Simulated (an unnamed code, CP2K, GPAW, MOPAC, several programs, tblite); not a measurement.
# Ga2AsP from cheap methods to r2SCAN

Ga2AsP is computed with 11 methods, from the cheapest up to r2SCAN.

Method: no spin polarisation, static lattice; gaps from single points on the cell relaxed beforehand with r²SCAN, in MOPAC, tblite, CP2K, GPAW, the unnamed code (versions at each run).

## Step 1: The structure to begin with

Symmetry: P-4m2, No. 115, tetragonal system. The conventional cell has a = 3.931 Å, b = 3.931 Å, c = 5.553 Å, α = 90.00°, β = 90.00°, γ = 90.00°. P (site symmetry -4m2) is surrounded by 4 Ga at 2.38 Å. Ga (site symmetry 2mm) is surrounded by 2 P at 2.38 Å and 2 As at 2.43 Å. Around As (site symmetry -4m2) lie 4 Ga at 2.43 Å.

Coordinates:

```xyz
4
Lattice="3.9313 0.0000 0.0000 0.0000 3.9313 0.0000 0.0000 0.0000 5.5532" Properties=species:S:1:pos:R:3 pbc="T T T"
P     0.0000    0.0000    0.0000
Ga    0.0000    1.9657    4.2122
As    1.9657    1.9657    2.7766
Ga    1.9657    0.0000    1.3410
```

The structure type (ordered alloy on zincblende lattice) is imposed and need not be the compound's stable one.

**Question.** The methods are PM6, PM7, GFN1-xTB (tblite), GFN2-xTB (tblite), PBE/DZVP, PBE/single-zeta, PBE/SZV, coarse PBE, GLLB-SC, PBE, r2SCAN. What gap does r2SCAN give on this cell, and which other methods (full PBE left aside) come nearest to r2SCAN and farthest in gap, volume and bulk modulus?

| quantity | value |
| --- | --- |
| r2SCAN | gap 1.56 eV, 21.46 Å³/atom, B₀ 80 GPa |
| gap: nearest and farthest of the other methods | PBE/SZV (-0.15 eV), PM7 (+4.26 eV) |
| volume: nearest and farthest of the other methods | PBE/DZVP (+4.3 %), PBE/SZV (+8.1 %) |
| bulk modulus: nearest and farthest of the other methods | PBE/DZVP, PBE/SZV (about 14 % off) |

What this shows: Among the 8 methods compared for the gap (full PBE left aside), PBE/SZV is nearest to r2SCAN and PM7 farthest. For the volume, of the 2 methods compared (full PBE left aside), PBE/DZVP comes nearest to r2SCAN and PBE/SZV is farthest. For the bulk modulus (full PBE left aside), PBE/DZVP, PBE/SZV tie for nearest to r2SCAN. A minimal basis or a coarse cutoff and mesh shifts results by its own error, so closeness to r2SCAN can be chance. Cluster runs see only the k-points that fold onto the zone centre, so their gaps can miss the band edges. GLLB-SC is compared with its derivative discontinuity added. PM6 ended in an unphysical state and is left out of the comparison. No volume is given for PM7, GFN1-xTB (tblite), GFN2-xTB (tblite), PBE/single-zeta, coarse PBE, which can hide a larger miss. CPU times: 24 s (r2SCAN). r2SCAN is a yardstick, not the truth: it usually gives gaps below the measured ones.

Hardware for the timed runs behind this: 2 threads of Arm Neoverse V2. The hosts were shared with other jobs. The unnamed code was a development build.
